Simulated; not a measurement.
# A defect in a wire: W wire along [110], 3 atoms a period, Co placed on top of one W, part 2 of 5

Wanted: the relaxed defect and the transmission past it, beside the channels of the perfect wire.

DFT PBE, plane waves, PAW; relaxation of a wire's period (the session's first sound run).

So far. Step 2 (Relaxing the period): The cell's length comes to 4.188 Å with spin left out.

## 3. Bands of the perfect wire

This step: DFT PBE, plane waves, PAW; channels and complex bands of a perfect wire.

At the relaxed period the Bloch states of the perfect wire are found at each energy: those that move forward count the open channels, and those that decay describe how a disturbance dies away inside the wire itself. An energy step of 0.035 eV is under the 0.039 eV that the program asks for its thermal average at 300 K.

The input, input.yaml:

```yaml
crystal:
  lattice:
    - [9.97, 0.0, 0.0]
    - [0.0, 6.8, 0.0]
    - [0.0, 0.0, 4.188012603]
  atoms:
    - { symbol: W, position: [0.5, 0.5, 0.0] }
    - { symbol: W, position: [0.376280949, 0.5, 0.5] }
    - { symbol: W, position: [0.623719051, 0.5, 0.5] }
kpoints:
  mp_grid: { grid: [1, 1, 20] }
scf:
  occupations: { method: fermi_dirac, width: 0.05 }
hamiltonian:
  xc: pbe
output:
  transmission:
    e_range: [-1.26, 1.26]
    de: 0.035
    kmesh: [1, 1]
    reduced_basis: true
    leads: [[0, 0]]
basis:
  ecutwfc: "350 eV"
```

Command:

```sh
> dft run input.yaml --threads 4 --pin off --max-ram 16384MiB --backend cpu --events-out ev --progress --plain --runs-dir out
```

Numbers of over 12 decimals in the logs are rounded to 6 here.

Output:

```text
Warning: basis.ecutwfc = 350 eV is below the records' recommended 420 eV, and the density's cutoff is lower with it unless basis.ecutrho_ratio is high enough to keep the records' density cutoff: compare with a run at a higher cutoff
[...]
Crystal: 3 atoms, lattice volume = 283.931 Å³
Basis set: ecut = 350 eV, 4267 PW (Γ)
Bands: 26, of which v1, the nominal top of the filled ones, is band 21 counted from 1 (20 counted from 0)
Symmetry: 8 space group operations
[...]
k-points: 11 of 20
[...]
SCF iter   1: F=—  HF=-31142.448285 eV  |F-HF|=—  |Δ(HF+E_count)|=         —  Δρ=7.06e-3  dr2=2.42e-1  ethr=1.77e-3  ⟨swp⟩=5.9  Hψ=1191  notcnv=0
[...]
SCF iter   9: F=-31142.430644 eV  HF=-31142.430644 eV  |F-HF|=1.17e-8  |Δ(HF+E_count)|=   8.64e-8  Δρ=2.18e-6  dr2=3.14e-8  ethr=2.38e-10  ⟨swp⟩=2.2  Hψ=750  notcnv=0
SCF 1 converged in 9 iterations: F = -31142.430644 eV  dr2 = 3.14e-8
[...]
transmission: 5 of 30 steps passed
transmission: 10 of 30 steps passed
[...]
transmission: 30 of 30 steps passed
SCF converged after 9 iterations
Free energy (F): -31142.430644 eV
[...]
Internal energy: -31142.388277 eV  (E = F + TS)
E sigma→0 (E₀):  -31142.409460 eV
Entropy (-TS):   -0.042367 eV (-14.122 meV/atom)
Fermi energy:    0.662854 eV
[...]
--- Band table (eV; the first three rows and the last of 11) ---
  k-point 0: bands = [... 17 lower, -1.1674, -0.9997, -0.9172, 0.3657, 0.8046, 0.9245, 1.0270, 1.6587, ... 1 higher]
  k-point 1: bands = [... 17 lower, -1.3241, -0.9711, -0.6568, 0.1817, 0.8310, 1.1337, 1.1379, 1.6631, ... 1 higher]
  k-point 2: bands = [... 17 lower, -1.2765, -1.0284, -0.2564, -0.1202, 0.9216, 1.4143, 1.5105, 1.6760, ... 1 higher]
  k-point 10: bands = [... 17 lower, -0.8608, -0.6384, -0.4300, 0.7156, 0.7440, 0.7867, 0.8690, 1.8494, ... 1 higher]
--- Transmission ---
  basis      : 503 plane waves across, 5 finite elements along
  points     : 1, standing for a mesh of 1 x 1
  filling    : by the input's occupations and mesh, since the crystals that have channels conduct as metals do. If one of these is a semiconductor, that mesh has misplaced its level
  energies   : 73 from -1.260000 to 1.260000 eV about the Fermi level, 0.035000 eV apart; the leads are filled to 0.000000 eV, and channels, transmission and decay are at 0.000000 eV
  crystal 0  : W3, at the sites [0, 0], period 4.1880 Å: whole cells are its period
    offset         : up to 0.0000 Å between an atom of the period and one for which it stands
    filled         : 2.1 meV over the level at which it is neutral
    channels       : 3.000000e0 a spin
    conductance    : 3.2472e14 S/m² at 300 K; may be off by some 0.0 % by where its bands' edges are placed, 0.3 % from the distance to neutral
```

The job ended after 29 s (4 threads of Arm Neoverse V1, shared host; peak memory 0.74 GiB; 98 s of CPU time).

Numbers from this step:

| Item | Value |
| --- | --- |
| energy at zero smearing | -31142.4095 eV |
| channels at the energy nearest the Fermi level, one spin | 3 |
| conductance of the lead as this run defines it | 2.841 G₀ |
| band gap | 0 eV |

Open channels of the lead, one spin against energy, zero at the Fermi level:

energy (eV), open channels of the lead, one spin and a bar from the least value:
```
    -1.26       3.00 ##########
    -1.19       3.00 ##########
    -1.12       3.00 ##########
    -1.05       4.00 ###############
    -0.98       4.00 ###############
    -0.91       4.00 ###############
    -0.84       2.00 #####
    -0.77       2.00 #####
    -0.70       2.00 #####
    -0.63       2.00 #####
    -0.59       2.00 #####
    -0.53       2.00 #####
    -0.46       2.00 #####
    -0.39       2.00 #####
    -0.32       2.00 #####
    -0.24       1.00 
    -0.17       1.00 
    -0.10       3.00 ##########
    -0.04       3.00 ##########
     0.00       3.00 ##########
     0.04       3.00 ##########
     0.10       1.00 
     0.17       3.00 ##########
     0.24       4.00 ###############
     0.32       5.00 ####################
     0.39       6.00 #########################
     0.46       6.00 #########################
     0.53       6.00 #########################
     0.59       6.00 #########################
     0.63       6.00 #########################
     0.70       6.00 #########################
     0.77       6.00 #########################
     0.84       6.00 #########################
     0.91       6.00 #########################
     0.98       4.00 ###############
     1.05       7.00 ##############################
     1.12       7.00 ##############################
     1.19       3.00 ##########
     1.26       4.00 ###############
```

The slowest values at each energy, most degenerate partners merged, listed up to 1.5 1/Å. Im kz of the slowest decaying states against energy, zero at the Fermi level:

```
energy (eV)  decay 1 (Å⁻¹)  decay 2 (Å⁻¹)  decay 3 (Å⁻¹)  decay 4 (Å⁻¹)
      -1.26         0.0394          0.129          0.159          0.451
      -1.16         0.0296          0.140          0.363          0.437
      -1.05          0.148          0.391          0.423          0.748
      -0.94          0.154          0.408          0.411          0.730
      -0.84         0.0450          0.157          0.392          0.425
      -0.77         0.0621          0.158          0.382          0.432
      -0.67         0.0751          0.159          0.364          0.441
      -0.56         0.0797          0.157          0.346          0.447
      -0.46         0.0781          0.155          0.326          0.451
      -0.35         0.0706          0.150          0.306          0.454
      -0.24         0.0323         0.0549          0.144          0.284
      -0.14         0.0152         0.0493          0.135          0.262
      -0.04         0.0542          0.124          0.228          0.247
       0.00         0.0540          0.120          0.198          0.249
       0.04         0.0530          0.115          0.167          0.259
       0.14         0.0183         0.0441         0.0745         0.0977
       0.24         0.0178         0.0732          0.404          0.439
       0.35         0.0257          0.431          0.462          0.704
       0.46          0.421          0.507          0.660          0.735
       0.56          0.409          0.545          0.609          0.698
       0.67          0.395          0.548          0.576          0.656
       0.77          0.376          0.471          0.602          0.609
       0.84          0.362          0.403          0.573          0.618
       0.94        0.00884          0.244          0.334          0.509
       1.05          0.296          0.424          0.657          0.699
       1.16         0.0104          0.234          0.272          0.674
       1.26         0.0130          0.175          0.199          0.271
```

By hand: the program gives 3.2472 × 10^14 S/m² over the cell's cross-section of 67.80 Å² = 6.780 × 10^-19 m², so one cell conducts 2.201 × 10^-4 S. Divided by G0 = 2e²/h = 7.748 × 10^-5 S this is 2.84 G0, a resistance of 4.54 kΩ.

At the computed energy nearest the Fermi level there are 3 channels a spin, and the thermal average gives 2.84 G₀.

[end of part 2 of 5]

[Logs are printed without paths, hosts, clocks, repeated set-up lines and the standing remarks that a program may print on its own settings, such as how far it seeks lower states.]

[Hosts, paths, dates, database ids (printed as entryN), source tags and the programs' standing remarks are cut or masked in the printed files.]
